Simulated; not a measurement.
Theory: DFT PBE, scalar-relativistic, plane waves, PAW. Settings: cutoff 420 eV, Γ-centred meshes spaced at most about 0.3 Å⁻¹, and about 0.25 Å⁻¹ or finer for metals (2π included), Gaussian smearing. No spin polarisation in the final relaxations.

These are static total energies at zero pressure.

Two forms of Ge5S were relaxed alike.

A.

```
Ge S
1.0
    -2.88092    2.88092    3.89650
     2.88092   -2.88092    3.89650
     2.88092    2.88092   -3.89650
Ge S
5 1
Direct
  0.50000 0.50000 0.50000
  0.00000 0.00000 0.50000
  0.50000 0.00000 0.00000
  0.00000 0.50000 0.00000
  0.50000 0.50000 0.00000
  0.00000 0.00000 0.00000
```

B.

```
Ge S
1.0
     5.24685    0.00000    0.00000
    -2.62342    4.54390    0.00000
     0.00000    0.00000    5.18686
Ge S
5 1
Direct
  0.33333 0.66667 0.00000
  0.66667 0.33333 0.00000
  0.50000 0.00000 0.50000
  0.50000 0.50000 0.50000
  0.00000 0.50000 0.50000
  0.00000 0.00000 0.00000
```

Task: Which form is favoured at zero pressure, and by what margin per atom?

Result: A is lower, by 155 meV/atom. A has space group I4/mmm (No. 139), 21.6 Å³/atom and no gap on its mesh; B has space group P6/mmm (No. 191), 20.6 Å³/atom and no gap. Counting Ge atoms around S (those within 1.25 times the shortest such distance or 1.15 times the sum of covalent radii; a plus sign parts nearer from farther groups; the shortest distance is added where it exceeds 1.18 times the sum of covalent radii), A has S 8 from 2.8 Å and B has S 6+12 from 3.0 Å. B holds Ge–Ge nets (shortest 2.62 Å); in A the shortest Ge–Ge distance is 2.82 Å, near bonding range too. The lower one is the more open, so pressure narrows the difference. Even the lower one lies +0.29 eV/atom against the reference forms of the elements (uncorrected), so neither is stable at this level. Both come from invented guesses. A third cell relaxed alike, in P-6m2, lies 44 meV/atom below the lower of the two.

Cells relaxed within their symmetry can be saddle points.

The preference for A probably reflects how badly sulfur fits B. B has the CaCu5 arrangement, whose large cage normally holds a big, electropositive atom that donates charge to the surrounding net. Sulfur is small and electronegative, and forms a few short, directional bonds to germanium. In B its nearest Ge atoms are at 3.0 Å. The 2.8 Å contacts in A are also well beyond a normal Ge–S bond, but eight of them probably give more Ge–S interaction. B's shorter Ge–Ge contacts evidently don't make up for this.

Neither form offers germanium its usual tetrahedral bonding or sulfur its usual low coordination, which suggests why even A lies above the elements. The missing gaps fit this picture of delocalised rather than electron-precise bonding. The 155 meV/atom therefore ranks two unfavourable packings and doesn't identify a ground state: the P-6m2 cell is lower still, though its 44 meV/atom gain is too small to reach the elements. Competition with GeS, the known germanium-rich sulfide, remains untested.

Timing: 3 of the runs behind this (PBE cell relaxation; inputs of 6 atoms) took 3.3 to 14 min of wall time each, on one thread of Intel Xeon Platinum 8259CL (Skylake/Cascade Lake). Launch command: `dft run input.yaml --threads 1 --pin off --max-ram 2560MiB --backend cpu --events-out ev --progress --plain --runs-dir out`. The hosts were shared, and the program was a development build.
